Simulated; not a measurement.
All numbers below come from DFT PBE, scalar-relativistic, plane waves, PAW. Settings: cutoff 420 eV, Γ-centred meshes spaced at most about 0.3 Å⁻¹, and about 0.25 Å⁻¹ or finer for metals (2π included), Gaussian smearing. No spin polarisation.

All energies are static (0 K, no zero-point motion).

Two forms of ScAl2As3 were relaxed alike.

A.

```
Sc Al As
1.0
     6.28996   -3.64334    0.00000
     6.28996    3.64334    0.00000
     0.00000    0.00000    6.57270
Sc Al As
2 4 6
Direct
  0.16807 0.83193 0.48749
  0.83193 0.16807 0.98749
  0.49486 0.16653 0.50404
  0.83347 0.50514 0.50404
  0.50514 0.83347 0.00404
  0.16653 0.49486 0.00404
  0.52003 0.83293 0.38014
  0.16707 0.47997 0.38014
  0.81293 0.18707 0.39415
  0.83293 0.52003 0.88014
  0.47997 0.16707 0.88014
  0.18707 0.81293 0.89415
```

B.

```
Sc Al As
1.0
    -1.88134    2.73423    5.67911
     1.88134   -2.73423    5.67911
     1.88134    2.73423   -5.67911
Sc Al As
1 2 3
Cartesian
  0.0000 0.0000 0.0000
  0.0000 0.0000 3.7972
  0.0000 0.0000 7.5611
  1.8813 0.0000 2.0044
  0.0000 2.7342 3.6747
  0.0000 2.7342 0.0000
```

Problem. Which would you expect to be lower, and how large is the difference?

Solution. A is lower, by 66 meV/atom. A has Sc and Al ordered on wurtzite sites, space group Cmc2_1 (No. 36), 25.1 Å³/atom and a gap of 1.51 eV on its mesh; B has Sc and Al ordered on rock salt sites, space group Immm (No. 71), 19.5 Å³/atom and no gap. Counting As atoms around Al and Sc (those within 1.25 times the shortest such distance or 1.15 times the sum of covalent radii), A has Sc 4, Al 4 and B has Sc 6, Al 6. The lower one is the more open, so pressure narrows the difference. Both come from invented guesses. The lowest form computed isn't among them: it has space group P3m1 (No. 156), 23.3 Å³/atom and lies 32 meV/atom below the best shown.

Kohn–Sham gaps at this level usually fall short of measured ones. Cells relaxed within their symmetry can be saddle points. Some structure types and database cells were kept out of the candidates from the start, so a known form may be missing.
